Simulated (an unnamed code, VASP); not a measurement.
## Two plane-wave programs on HfB3

File INCAR:

```
SYSTEM = HfB3
ALGO     = Normal         ! electronic algorithm
EDIFF    = 1E-7           ! SCF threshold, eV
ENCUT    = 520            ! plane-wave cutoff, eV
GGA      = PE             ! functional
ISIF     = 2              ! what is computed and relaxed
ISMEAR   = 0              ! smearing method
LASPH    = .True.         ! aspherical terms in the spheres
LCHARG   = .False.        ! write CHGCAR
LREAL    = .False.        ! projectors in reciprocal space
LWAVE    = .False.        ! write WAVECAR
NBANDS   = 29             ! bands
NELM     = 80             ! most SCF steps
PREC     = Accurate       ! precision mode
SIGMA    = 0.1            ! smearing width, eV
```

Contents of KPOINTS:

```
k-points
0
Gamma
  6 6 6
  0 0 0
```

File POSCAR:

```
HfB3
1.0
    2.4453580355      1.4118281200      4.1152534982
   -2.4453580355      1.4118281200      4.1152534982
    0.0000000000     -2.8236562401      4.1152534982
Hf B
2 6
Direct
    0.5000000000      0.5000000000      0.5000000000
    0.0000000000      0.0000000000      0.0000000000
    0.1775000000      0.3225000000      0.7500000000
    0.7500000000      0.1775000000      0.3225000000
    0.3225000000      0.7500000000      0.1775000000
    0.8225000000      0.6775000000      0.2500000000
    0.2500000000      0.8225000000      0.6775000000
    0.6775000000      0.2500000000      0.8225000000
```

Input for the unnamed code:

```yaml
crystal:
  lattice:
    - [2.4453580355, 1.41182812, 4.1152534982]
    - [-2.4453580355, 1.41182812, 4.1152534982]
    - [0.0, -2.8236562401, 4.1152534982]
  atoms:
    - { symbol: Hf, position: [0.5, 0.5, 0.5] }
    - { symbol: Hf, position: [0.0, 0.0, 0.0] }
    - { symbol: B, position: [0.1775, 0.3225, 0.75] }
    - { symbol: B, position: [0.75, 0.1775, 0.3225] }
    - { symbol: B, position: [0.3225, 0.75, 0.1775] }
    - { symbol: B, position: [0.8225, 0.6775, 0.25] }
    - { symbol: B, position: [0.25, 0.8225, 0.6775] }
    - { symbol: B, position: [0.6775, 0.25, 0.8225] }
basis:
  ecutwfc: 420
kpoints:
  mp_grid: { grid: [6, 6, 6] }
hamiltonian:
  xc: pbe
scf:
  occupations: { method: gaussian, width: 0.1 }
  lower_state_search: "off"
output:
  forces: true
  stress: true
  eigenvalues: true
```

Alike in both runs: task single point; functional PBE; k mesh 6 × 6 × 6; occupations gaussian, width 0.1 eV; no spin polarisation.

|  | VASP | unnamed code |
| --- | --- | --- |
| version | VASP 6.6.1 | unnamed code |
| potentials or method | VASP PAW PBE potentials, release 64 (Hf_pv, B) | scalar-relativistic, plane waves, PAW |
| plane-wave cutoff (eV) | 520 | 420 |
| valence electrons in the cell | 38 | 70 |

The unnamed code gave:

| Item | Value |
| --- | --- |
| gap on the k mesh at the Fermi level (eV) | none |
| rms of the force components (eV/Å) | 1.290 |

Problem. Estimate VASP's values.

Solution. gap on the k mesh at the Fermi level (eV): none; rms of the force components (eV/Å): 1.366.

Atom by atom the forces differ by 0.075 eV/Å (rms over components). A gap of «none» marks a metal or a gap that the smearing closes. The two sets of potentials don't hold the same shells in valence.

Caveats: forces of over 1 eV/Å show positions far from the minimum, so gaps and moduli don't describe the material at rest. The runs have no spin-orbit coupling, so splittings on Hf are missing.

Cost of the runs:

- unnamed code: 14 s of wall time on 1 thread (processor not recorded), started by `dft run input.yaml --threads 1 --pin off --max-ram 2560MiB --backend cpu --events-out ev --progress --plain --runs-dir out`.

Each run was timed once on a shared host, so it is rough. A run may also have computed things that aren't shown. The unnamed code was a development build.
